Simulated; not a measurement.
## Two runs on Sn

The cell was built from the sc type and relaxed in the same program; it needn't be a known or the stable phase. The listed cell was then made from it by scaling, straining or moving an atom.

First run: DFT, PBE, all-electron LAPW, scalar-relativistic.

Command: `dft run input.yaml --threads 1 --pin off --max-ram 2048MiB --backend cpu --events-out ev --progress --plain --runs-dir out` The run took 19 s on 1 thread of Arm Neoverse V1, on a shared host.

```yaml
crystal:
  lattice:
    - [3.1185783419, 0.0, 0.0]
    - [0.0, 3.1185783419, 0.0]
    - [0.0, 0.0, 3.0877013286]
  atoms:
    - { symbol: Sn, position: [0.0, 0.0, 0.0] }
kpoints:
  mp_grid: { grid: [14, 14, 14] }
scf:
  occupations: { method: fermi_dirac, width: 0.03 }
hamiltonian:
  xc: pbe
  pseudopotentials: { kind: all_electron, lapw: { basis_error: 0.001 } }
output:
  forces: true
  stress: true
  eigenvalues: true
```

Result: converged; pressure -0.89 GPa; no gap on the k mesh; 6 SCF iterations.

Spin–orbit coupling is left out, though it moves levels of the heavy atoms by tenths of an eV or more.

The input is then changed:

```diff
@@ -11,5 +11,5 @@
   occupations: { method: fermi_dirac, width: 0.03 }
 hamiltonian:
-  xc: pbe
+  xc: r2scan
   pseudopotentials: { kind: all_electron, lapw: { basis_error: 0.001 } }
 output:
```

Q: What does the second run give?

A: It converged; pressure -2.41 GPa; no gap on the k mesh; 6 SCF iterations.
